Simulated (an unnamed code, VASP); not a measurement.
**One calculation of ZnSe, two programs**

```
Zn Se
1.0
     0.04683    2.90035    2.90035
     2.90035    0.04683    2.90035
     2.90035    2.90035    0.04683
Zn Se
1 1
Direct
  0.00124 0.00124 0.00124
  0.24876 0.24876 0.24876
```

Change from the starting cell: strained cell.

Alike in both runs: task relaxation of the atoms; functional PBE; k mesh 9 × 9 × 9; occupations gaussian, width 0.02 eV; no spin polarisation.

|  | VASP | unnamed code |
| --- | --- | --- |
| version | VASP 6.6.1 | unnamed code |
| potentials or method | VASP PAW PBE potentials, release 64 (Zn, Se) | scalar-relativistic, plane waves, PAW |
| plane-wave cutoff (eV) | 520 | 420 |
| valence electrons in the cell | 18 | 28 |

```csv
,VASP,unnamed code,unnamed code less VASP
"gap on the k mesh at the Fermi level, each at its own relaxed structure (eV)",1.06,1.06,0.000
```

The two sets of potentials don't hold the same shells in valence. The unnamed code warned: «stress_scf_threshold_loose».

Cost of the runs:

|  | VASP | unnamed code |
| --- | --- | --- |
| wall time | not given | 2.4 s |
| run on | 1 core | 4 threads |
| processor | Intel Xeon 6975P-C (Granite Rapids) | Intel Xeon Platinum 8488C (Sapphire Rapids) |
| launch command | `mpirun -np 1 vasp_std > vasp.out` | `dft run input.yaml --threads 4 --pin off --max-ram 8192MiB --backend cpu --events-out ev --progress --plain --runs-dir out` |

Each run was timed once on a host shared with other jobs, which can slow it. The unnamed code's time covers its whole relaxation, of 2 steps. The unnamed code was a development build. These times show the scale of the cost.
